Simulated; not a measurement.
Zincblende LaBi, relaxed with r2SCAN, was run in a plane-wave code under altered settings. All numbers are computed, without spin polarisation but where a row says otherwise.

```xyz
2
Lattice="0.0000 3.6940 3.6940 3.6940 0.0000 3.6940 3.6940 3.6940 0.0000" Properties=species:S:1:pos:R:3 pbc="T T T"
La    0.0000    0.0000    0.0000
Bi    1.8470    1.8470    1.8470
```

The base run's other keys:
```yaml
kpoints:
  mp_grid: { grid: [4, 4, 4] }
hamiltonian:
  xc: pbe
scf:
  occupations: { method: fixed }
  n_extra_bands: 4
```

It takes 6 iterations with 1989 plane waves at 420 eV and 8 k points, and leaves a mean stress of +0.23 GPa. The gap over this mesh is 1.235 eV.

Outcomes, with energy and stress as changes against the base:
```
                                setting            outcome  ΔF (meV/atom)  Δ mean stress (GPa)  gap on the mesh (eV)  iterations
scf.occupations: methfessel_paxton 0.05          converged            0.0                 0.00                 1.235           6
 scf.occupations: methfessel_paxton 0.2          converged            0.0                 0.00                 1.235           6
                         accuracy: high          converged            0.0                 0.00                 1.235           8
                     basis.ecutwfc: 900          converged           -1.0                 0.00                 1.235           6
                     scf.mixing.ndim: 1          converged            0.0                 0.00                 1.235          23
                     scf.mixing.ndim: 2          converged            0.0                 0.00                 1.235          10
          scf.occupations: gaussian 0.5          converged           -2.3                -0.01                 1.239           6
                        scf.max_iter: 5      not converged              –                    –                     –           5
  scf.convergence.dr2_threshold: 0.0001  converged, warned            0.0                  0.0                 1.235           6
                      basis.ecutwfc: 80  converged, warned        +236540                -6.22                  none          15
           hamiltonian.dispersion: d3bj          converged           -301                -1.10                 1.235           6
                   hamiltonian.xc: hse6            refused              –                    –                     –           –
                 hamiltonian.xc: pbesol          converged              –                -1.35                 1.191           6
```
A dash marks a value that wasn't obtained or can't be compared. Stress is positive in compression.

- scf.occupations: gaussian 0.5. The free energy moves by -2.3 meV an atom, the mean stress by -0.01 GPa and the gap on the mesh by +0.003 eV (to 1.239). The term −TS is -15.0 meV an atom. The width begins to be felt.
- scf.max_iter: 5. The calculation stopped without meeting its thresholds. It stopped after 5 iterations; the base needs 6. Nothing that it printed is a property of the solid. Error: did not converge after 5 iterations: dr2 = 2.70e-7 (threshold 1.00e-7), under the density mixer `msr1`, which `scf.mixing.algorithm: auto` chose by the deck's other keys (type `scf.mixing.algorithm: msr1` to keep it) […]
- scf.convergence.dr2_threshold: 0.0001. It converges in 6 iterations, as the base does. Even so loose a threshold leaves the results unchanged here, which can't be counted on. Warned: force scf threshold loose, stress scf threshold loose.
- basis.ecutwfc: 80. 169 plane waves in place of 1989. The free energy moves by +236540 meV an atom, the mean stress by -6.22 GPa and the gap on the mesh by -1.608 eV (no gap is left). The basis is too small: these are errors of the cutoff. Warned: band overlap at count, cutoff below recommended, metallic iterate.
- hamiltonian.dispersion: d3bj. The free energy moves by -301 meV an atom, the mean stress by -1.10 GPa and the gap on the mesh by 0.000 eV (to 1.235). A pairwise correction adds to energy, forces and stress and leaves the bands alone.
- hamiltonian.xc: hse6. The input is refused before any iteration. Error: YAML parse error: line 12 column 7: hamiltonian.xc: unknown variant `hse6`, expected one of […]
- hamiltonian.xc: pbesol. The mean stress moves by -1.35 GPa and the gap on the mesh by -0.044 eV (to 1.191). It's another functional on the same cell, so totals aren't comparable.

Within 1 meV an atom, 0.1 GPa and 0.005 eV of the base stay: scf.occupations: methfessel_paxton 0.05; scf.occupations: methfessel_paxton 0.2; accuracy: high; scf.mixing.ndim: 1; scf.mixing.ndim: 2; scf.convergence.dr2_threshold: 0.0001.

Spin-orbit coupling is left out; in compounds of Pb, Bi, Tl or Hg it can lower a gap by up to about 1 eV, split its edges or invert the bands.

Run times: 13 of the runs behind this (inputs of 2 atoms; 1 unconverged or failed) lasted 0.95 to 2.6 s of wall time each (median 1.6 s), on 4 threads (processor not recorded). Of these: PBE single point, 1.8 s. Launch command: `dft run input.yaml --threads 4 --pin off --max-ram 3686MiB --backend cpu --events-out ev --progress --plain --runs-dir out`. The program was a development build.
